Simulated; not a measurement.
Where the states of GeS lie

```yaml
crystal:
  lattice:
    - [0.00000, 2.71803, 2.71803]
    - [2.71803, 0.00000, 2.71803]
    - [2.71803, 2.71803, 0.00000]
  atoms:
    - { symbol: Ge, position: [0.00000, 0.00000, 0.00000] }
    - { symbol: S, position: [0.50000, 0.50000, 0.50000] }
```

The conventional cell has a = 5.436 Å, b = 5.436 Å, c = 5.436 Å, α = 90.00°, β = 90.00°, γ = 90.00°. Around Ge (atom 1) lie 6 S at 2.72 Å. S (atom 2) has 6 Ge at 2.72 Å as nearest neighbours.

The structure comes from a relaxation in the same program, started in the rocksalt type, and has space group Fm-3m. Whether it is a known phase or the ground state wasn't checked.

Theory: DFT, PBE, all-electron LAPW, scalar-relativistic.

Sampling and basis: a Γ-centred 14×14×14 k mesh, Fermi–Dirac smearing of 0.05 eV, basis error target 1 meV/atom, no spin polarisation.

States per eV and cell, averaged over 0.6 eV, from -10.0 to 0.0 eV, with energies (bin centres) from the valence-band top; empty bins are left out. The partial columns, the largest 3 alone, are projections on Löwdin-orthogonalised atomic shells (those that the program's projection atoms carry: the occupied ones and, for some elements, an empty d or f shell; other empty shells have no column), summed over atoms of an element. Weights on diffuse s and p shells depend on that basis and aren't pure angular character.

| E (eV) | total | S 3p | Ge 4s | Ge 4p |
| --- | --- | --- | --- | --- |
| -9.8 | 0.14 | 0.05 | 0.08 | 0.00 |
| -9.2 | 0.95 | 0.30 | 0.60 | 0.02 |
| -8.6 | 1.16 | 0.31 | 0.74 | 0.03 |
| -8.0 | 0.68 | 0.16 | 0.41 | 0.02 |
| -7.4 | 0.24 | 0.06 | 0.13 | 0.00 |
| -6.8 | 0.17 | 0.06 | 0.06 | 0.03 |
| -6.2 | 0.45 | 0.22 | 0.05 | 0.17 |
| -5.6 | 0.69 | 0.38 | 0.03 | 0.26 |
| -5.0 | 0.98 | 0.59 | 0.03 | 0.34 |
| -4.4 | 1.45 | 0.94 | 0.04 | 0.44 |
| -3.8 | 1.48 | 1.03 | 0.05 | 0.37 |
| -3.2 | 1.56 | 1.17 | 0.07 | 0.29 |
| -2.6 | 1.10 | 0.81 | 0.09 | 0.16 |
| -2.0 | 0.76 | 0.43 | 0.16 | 0.15 |
| -1.4 | 1.12 | 0.65 | 0.26 | 0.17 |
| -0.8 | 0.40 | 0.20 | 0.10 | 0.07 |
| -0.2 | 0.01 | 0.00 | 0.00 | 0.00 |

Problem. Which of the resolved shells contributes most in the top eV of the valence band?

Solution. S 3p, with 50 % of all states there; Ge 4s follows with 26 %.

The run behind this (2 atoms in its input) took 19 s on one thread (processor not recorded). The program was a development build.
